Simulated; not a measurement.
## Mg2GeN3: a bulk modulus from differences

It was reached by relaxing an invented guess, and it needn't be the stable form of this composition.

Theory: DFT PBE, scalar-relativistic, plane waves, PAW. The final run on the 12-atom cell used 420 eV, a Γ-centred 6×6×6 mesh, 0.10 eV smearing and no spin polarisation.

```
Mg Ge N
1.0
     5.11086   -2.95726    0.00000
     5.11086    2.95726    0.00000
     0.00000    0.00000    4.97330
Mg Ge N
4 2 6
Direct
  0.16804 0.50156 0.97907
  0.83196 0.49844 0.47907
  0.50156 0.16804 0.47907
  0.49844 0.83196 0.97907
  0.83693 0.16307 0.99620
  0.16307 0.83693 0.49620
  0.83409 0.47215 0.91521
  0.52785 0.16591 0.91521
  0.86140 0.13860 0.37624
  0.47215 0.83409 0.41521
  0.16591 0.52785 0.41521
  0.13860 0.86140 0.87624
```

The cell was set to several volumes, with shape and atoms relaxed at each where symmetry leaves them free. Pressure is positive in compression, and energies count from the lowest row. No row has a gap on its mesh.

```tsv
row	V (Å³/atom)	P (GPa)	ΔE (meV/atom)
1	11.025	15.10	64.7
2	11.400	?	?
3	11.776	6.75	15.1
4	12.152	3.32	3.6
5	12.528	-0.01	0.0
6	12.904	-3.11	3.9
7	13.280	-5.86	14.6
8	13.781	-9.03	38.2
```

Question: Find B = −V·ΔP/ΔV from rows 4 and 6 and from rows 1 and 3, and from the two its slope B′ and its value B0 at zero pressure.

Answer: Rows 4 and 6 give −(12.152 + 12.904)/2 × (-3.11 − (3.32))/(12.904 − 12.152) = 107.1 GPa at a mean pressure of 0.10 GPa. Rows 1 and 3 give −(11.025 + 11.776)/2 × (6.75 − (15.10))/(11.776 − 11.025) = 126.8 GPa at a mean pressure of 10.93 GPa. So B′ = (126.8 − 107.1)/(10.93 − (0.10)) = 1.82 and B0 = 107.1 − 1.82 × (0.10) = 106.9 GPa. A third-order Birch–Murnaghan fit to all the energies gives B0 = 104.7 GPa and B′ = 1.9.

Question: Estimate the pressure and energy of row 2.

Answer: From row 5, V0 = 12.528 × (1 + (-0.01)/106.9) = 12.527 Å³/atom. Murnaghan's form P = (B0/B′)·[(V0/V)^B′ − 1] gives (106.9/1.82) × [(12.527/11.400)^1.82 − 1] = 10.99 GPa; the computed pressure is 10.55 GPa, so the estimate is off by +0.44 GPa. The work of compression from row 3, with the mean of the two pressures, gives ΔE = 15.1 + (10.99 + 6.75)/2 × (11.776 − 11.400)/160.2 × 1000 = 35.9 meV/atom (1 eV/Å³ = 160.2 GPa); the computed value is 35.0 meV/atom.

All volumes keep the k mesh of the relaxed cell. A later test with randomly moved atoms came back to the same energy, though modes that don't fit the test's cell weren't probed.

Mg2GeN3 is moderately stiff near equilibrium, but B′ = 1.82 is low for a tetrahedral nitride and shouldn't be read as a constant material parameter. The tabulated pressures show the stiffness barely changing between rows 5 and 3, then rising much faster towards row 1. A single slope averages over these regimes, which is why the Murnaghan estimate overshoots the pressure of row 2.

The structure suggests a cause. Ge sits in a compact, covalently bonded tetrahedron, while Mg lies close to the plane of three N neighbours, with a further N opposite its axial bond. Compression can probably push Mg through towards that N, a soft internal displacement that takes up volume until the shorter contacts stiffen the lattice. Coordinates of the compressed cells would be needed to confirm this.

The missing gap follows from the electron count: with Mg(II), Ge(IV) and nitride, the formula is one electron short of filling the N 2p states. The metallicity therefore reflects holes in the valence band and needn't come from PBE's usual gap underestimation.

Wall time of the runs with 12 atoms in the input, where recorded: PBE cell relaxation (2 runs), 31 s to 2.2 min each; PBE fixed-volume relaxation (7 runs), 2.1 to 2.6 min each. They ran on one thread of Intel Xeon 6975P-C (Granite Rapids). Launch command: `dft run input.yaml --threads 1 --pin off --max-ram 2560MiB --backend cpu --events-out ev --progress --plain --runs-dir out`. The times give a sense of scale, and aren't a controlled comparison. The hosts were shared with other jobs. The program was a development build.
